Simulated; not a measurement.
Polymorphs of Sn3GeP

These are results of DFT PBE, scalar-relativistic, plane waves, PAW, not measurements. Settings: cutoff 420 eV, Γ-centred meshes spaced at most about 0.3 Å⁻¹, and about 0.25 Å⁻¹ or finer for metals (2π included), Gaussian smearing. No spin polarisation.

Formation energies are uncorrected and refer to the elements' standard structures at the same level. The references include grey tin and black phosphorus.

These are static total energies at zero pressure. Only the structures computed here compete, so a lower one can exist. The reference form of P is held partly by dispersion forces, which this level lacks.

Invented guesses were relaxed alike, and ends that match in structure were merged. ΔE counts from the first row. Coordination counts Ge or Sn atoms around P (for each partner element, those within 1.25 times its shortest distance or 1.15 times the sum of covalent radii, where it is the nearest in units of that sum or under 1.3; a plus sign parts groups by distance over the sum of covalent radii). The ends were matched against large subsets of the Crystallography Open Database and the Materials Project, so a missing match doesn't prove that a structure is unreported.

```csv
#,reached from,type and space group,atoms,Å³/atom,coordination,ΔE (meV/atom),gap on mesh (eV),in databases
1,a cell proposed by chemical analogy,R3m (No. 160),5,24.7,P 3+3,0,0.00,no match
2,a cell proposed by chemical analogy,Cmcm (No. 63),10,25.7,P 6,43,0.00,no match
3,CsTlCl3 type (Cm),Cm (No. 8),5,29.5,P 4,58,0.00,no match
4,random cell,P4/mmm (No. 123),5,25.3,P 6,116,0.00,no match
```

The lowest: Space group R3m (No. 160), trigonal, a = 3.574 Å, c = 33.531 Å. Sn on its first site is surrounded by 3 P at 3.05 Å, 3 Sn at 3.35 Å and 6 Sn at 3.57 Å; Sn on its second site is surrounded by 6 Sn at 3.30–3.35 Å and 6 Sn at 3.57 Å; Sn on its third site has 3 Ge at 3.22 Å, 3 Sn at 3.30 Å and 6 Sn at 3.57 Å; Ge is surrounded by 3 P at 2.41 Å and 3 Sn at 3.22 Å; P is surrounded by 3 Ge at 2.41 Å and 3 Sn at 3.05 Å. Its energy over the elements is +0.09 eV/atom. The separate elements lie lower, so it is unstable against them. An observed structure of this formula, if there is one, may be missing.

```cif
data_structure
_symmetry_space_group_name_H-M 'R3m:H'
_symmetry_Int_Tables_number 160
_cell_length_a 3.5743
_cell_length_b 3.5743
_cell_length_c 33.5314
_cell_angle_alpha 90.000
_cell_angle_beta 90.000
_cell_angle_gamma 120.000
_cell_volume 371.00
loop_
_atom_site_label
_atom_site_type_symbol
_atom_site_symmetry_multiplicity
_atom_site_Wyckoff_symbol
_atom_site_fract_x
_atom_site_fract_y
_atom_site_fract_z
_atom_site_occupancy
Sn1 Sn 3 a 0.33333 0.66667 0.27929 1
Sn2 Sn 3 a 0.00000 0.00000 0.20074 1
Sn3 Sn 3 a 0.66667 0.33333 0.12388 1
Ge1 Ge 3 a 0.33333 0.66667 0.04998 1
P1 P 3 a 0.00000 0.00000 0.01278 1
```

The second: Space group Cmcm (No. 63), orthorhombic, a = 4.226 Å, b = 13.103 Å, c = 9.294 Å. Sn on a site of symmetry m2m has 2 P at 2.65 Å and 2 Ge at 2.76 Å; Sn on a site of symmetry m is surrounded by 2 P at 2.87 Å, 3 Ge at 3.16–3.24 Å and 1 Sn at 3.30 Å; Ge has 2 Sn at 2.76 Å and 6 Sn at 3.16–3.24 Å; P is surrounded by 2 Sn at 2.65 Å and 4 Sn at 2.87 Å. Counting Ge or Sn atoms around P, the first has P 3+3 and the second has P 6. Cells relaxed within their symmetry can be saddle points. Some structure types and database cells were kept out of the candidates from the start, so a known form may be missing.
